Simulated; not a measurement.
# YP: a single-point run

The task is a single-point run on YP. The structure is shown as the input types it. The cell is built on a prototype (zincblende) and needn't be the phase found in nature.

Computed with an electronic-structure code (density functional or hybrid calculation with the settings of its input, plane waves (as first typed), unless a step's input says otherwise).

5 further runs of the same task are left out: 5 that didn't finish.

**1. The starting structure**

It takes space group F-43m (No. 216, cubic). The conventional cell has a = 6.290 Å, b = 6.290 Å, c = 6.290 Å, α = 90.00°, β = 90.00°, γ = 90.00°. Y (site symmetry -43m) has 4 P at 2.72 Å as nearest neighbours. Around P (site symmetry -43m) lie 4 Y at 2.72 Å.

Coordinates:

```
Y P
1.0
     0.00000    3.14490    3.14490
     3.14490    0.00000    3.14490
     3.14490    3.14490    0.00000
Y P
1 1
Direct
  0.00000 0.00000 0.00000
  0.25000 0.25000 0.25000
```

**2. The run**

File input.yaml:

```yaml
crystal:
  lattice:
    - [0.0, 3.1448955515, 3.1448955515]
    - [3.1448955515, 0.0, 3.1448955515]
    - [3.1448955515, 3.1448955515, 0.0]
  atoms:
    - { symbol: "Y", position: [0.0, 0.0, 0.0] }
    - { symbol: P, position: [0.25, 0.25, 0.25] }
kpoints:
  mp_grid: { grid: [6, 6, 6] }
hamiltonian:
  xc: pbe
scf:
  occupations: { method: fixed }
  n_extra_bands: 4
  convergence: { dr2_threshold: 0.01 }
  max_iter: 54
output:
  forces: true
  stress: true
  eigenvalues: true
```

The run is started by

```console
> dft run input.yaml --threads 4 --pin off --max-ram 3686MiB --backend cpu --events-out ev --progress --plain --runs-dir out
```

Q: Will this input give a usable result? If not, why, and what should change?

The run converged and reported no error, with warnings (force scf threshold loose, stress scf threshold loose). Its log warns: «scf.convergence.dr2_threshold = 1e-2 eV is looser than this run's default, which is 1e-7 eV or tighter. The error in the forces grows as the threshold's square root ...»

The threshold asked is loose, but the program put off the close and ended at dr2 = 2.1e-9, so little accuracy was lost here.

The test: delete scf.convergence.dr2_threshold (the default then holds).

Of two timed runs behind this (inputs of 2 atoms), the shorter took 0.55 s of wall time and the longer 0.58 s, on 4 threads of Arm Neoverse V1. Of these: PBE single point, 0.55 s. The hosts were shared, and the program was a development build.
